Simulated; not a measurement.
The elements of this relaxed trial crystal are hidden behind letters.

```
lattice vectors (Å)
   2.9417    0.0000    0.0000
  -1.4709    2.5476    0.0000
   0.0000    0.0000    5.5177
fractional positions
X 0.3333 0.6667 0.2500
X 0.6667 0.3333 0.7500
Z 0.0000 0.0000 0.0000
Z 0.0000 0.0000 0.5000
```

Method: DFT PBE, scalar-relativistic, plane waves, PAW. Settings of the last relaxation (4-atom cell): 420 eV, 12×12×8 k points, Gaussian smearing of 0.10 eV, no spin polarisation.

| Property | Result |
| --- | --- |
| Space group | P6_3/mmc (No. 194) |
| Conventional cell | a = 2.942 Å, c = 5.518 Å |
| Volume per atom | 10.34 Å³ |
| Density | 15.73 g/cm³ |
| Formation energy | +0.07 eV/atom |
| Gap on the 12×12×8 mesh of the 4-atom cell | 0 eV (a metal) |

Energies are uncorrected and count from the elements' standard states at the same level.

Question: X is a d-block element of period 6 and Z is a p-block element of period 2. Which elements are they?

Answer: X = W, Z = C, so the formula is WC, here in the anti-nickel arsenide type. Density times volume gives a mean mass of 15.73 × 10.34/1.6605 = 98.0 u per atom, and this set has 97.9 u. Among the elements that the hints allow, noble gases aside, only these give it. Around W lie 6 C at 2.19 Å and 6 W at 2.94 Å; C has 6 W at 2.19 Å.

Spin–orbit coupling, which can matter for W, is left out. Symmetry constrained the relaxation, so the result can be a saddle point. Another cell of the same search, in P-6m2, lies 216 meV/atom lower, so this cell isn't the stable form at this level.

Cost: 3 of the runs behind this (PBE cell relaxation; inputs of 2 to 4 atoms) took 13 to 45 s of wall time each, on one thread of Arm Neoverse V2. Launch command: `dft run input.yaml --threads 1 --pin off --max-ram 2560MiB --backend cpu --events-out ev --progress --plain --runs-dir out`. The hosts were shared, so the times are rough. The program was a development build.
